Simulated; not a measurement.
# Sr: from pressures at one cell to lattice constants

```
Sr
1.0
     0.00000    4.80912    4.80912
     4.80912    0.00000    4.80912
     4.80912    4.80912    0.00000
Sr
2
Cartesian
  0.0000 0.0000 0.0000
  2.4046 2.4046 2.4046
```

The conventional cell has a = 9.618 Å, b = 9.618 Å, c = 9.618 Å, α = 90.00°, β = 90.00°, γ = 90.00°. Around Sr (atom 1) lie 4 Sr at 4.16 Å.

The structure comes from a relaxation in the same program, started in the diamond type, and has space group Fd-3m. Whether it is a known phase or the ground state wasn't checked.

All-electron LAPW, scalar-relativistic.

Sampling and basis: a Γ-centred 11×11×11 k mesh, Fermi–Dirac smearing of 0.08 eV, basis error target 0.25 meV/atom, no spin polarisation.

With PBE, a Birch–Murnaghan fit over five volumes gives V0 = 111.46 Å³/atom, B0 = 2.7 GPa and B0′ = 2.83. At the listed cell (111.22 Å³/atom) the functionals give these pressures:

| functional | P (GPa) |
| --- | --- |
| PBE | 0.01 |
| LDA | -0.32 |
| PBEsol | -0.20 |
| r²SCAN | 0.07 |

(1) Taking the stiffness at this cell, B = B0 + B0′P = 2.7 GPa, to hold for all functionals, estimate each one's zero-pressure volume for this shape.

Results:

(1) Murnaghan's form from the cell, V0 = V (1 − B0′P/B)^(−1/B0′), gives PBEsol 104.00, r²SCAN 114.31 Å³/atom, against 111.46 for PBE; in length, PBEsol -2.3 %, r²SCAN +0.8 % from PBE. Each functional's own stiffness differs, by 20 to 30 % at times, and the shifts of volume are uncertain by as much. LDA lies too far from zero pressure for this estimate.

Cost: 8 timed runs behind this (inputs of 2 atoms) took 12 to 17 s of wall time each (median 12 s), on one thread (processor not recorded). The program was a development build.
